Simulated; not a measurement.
All numbers below come from an electronic-structure code, DFT PBE, scalar-relativistic, plane waves, PAW, and for the lanthanide a 4f-in-core norm-conserving potential. All cells share a 630 eV cutoff and Γ-centred k meshes spaced at most about 0.3 Å⁻¹ (about 0.25 or finer for metals, 2π included). No spin polarisation.

All energies are static (0 K, no zero-point motion).

Two relaxed structures of Dy4Au:

A.

```
CELL_PARAMETERS angstrom
-3.43251 3.43251 3.43251
3.43251 -3.43251 3.43251
3.43251 3.43251 -3.43251
ATOMIC_POSITIONS crystal
Dy 0.50000 0.50000 0.50000
Dy 0.00000 0.00000 0.50000
Dy 0.00000 0.50000 0.00000
Dy 0.50000 0.00000 0.00000
Au 0.00000 0.00000 0.00000
```

B.

```
CELL_PARAMETERS angstrom
5.57097 0.00000 0.00000
0.00000 5.57097 0.00000
0.00000 0.00000 5.57097
ATOMIC_POSITIONS crystal
Dy 0.28174 0.28174 0.28174
Dy 0.71826 0.71826 0.28174
Dy 0.28174 0.71826 0.71826
Dy 0.71826 0.28174 0.71826
Au 0.00000 0.00000 0.00000
```

Question: Which form is favoured at zero pressure, and by what margin per atom?

Answer: A is lower, by 56 meV/atom. A has space group Im-3m (No. 229), 32.4 Å³/atom and no gap on its mesh; B has space group P-43m (No. 215), 34.6 Å³/atom and no gap. Counting all near atoms (those within 1.25 times the shortest distance at each site; a plus sign parts nearer from farther groups), A has Dy 2+6, Au 8 and B has Dy 1, Au 4. The denser one is the lower, and pressure would at first widen the difference. Even the lower one lies +0.10 eV/atom against the reference forms of the elements (uncorrected), so neither is stable at this level. In A, Dy has 2 Au at 2.97 Å and 6 Dy at 3.43 Å; Au has 8 Dy at 2.97 Å. In B, around Dy lie 1 Au at 2.72 Å, 3 Dy at 3.44 Å and 6 Dy at 3.97 Å; Au has 4 Dy at 2.72 Å. Both come from invented guesses.

These runs have no spin–orbit coupling, which can matter for Au. Cells relaxed within their symmetry can be saddle points.

The lanthanide is trivalent by construction, without f bands, f moments or other valences.
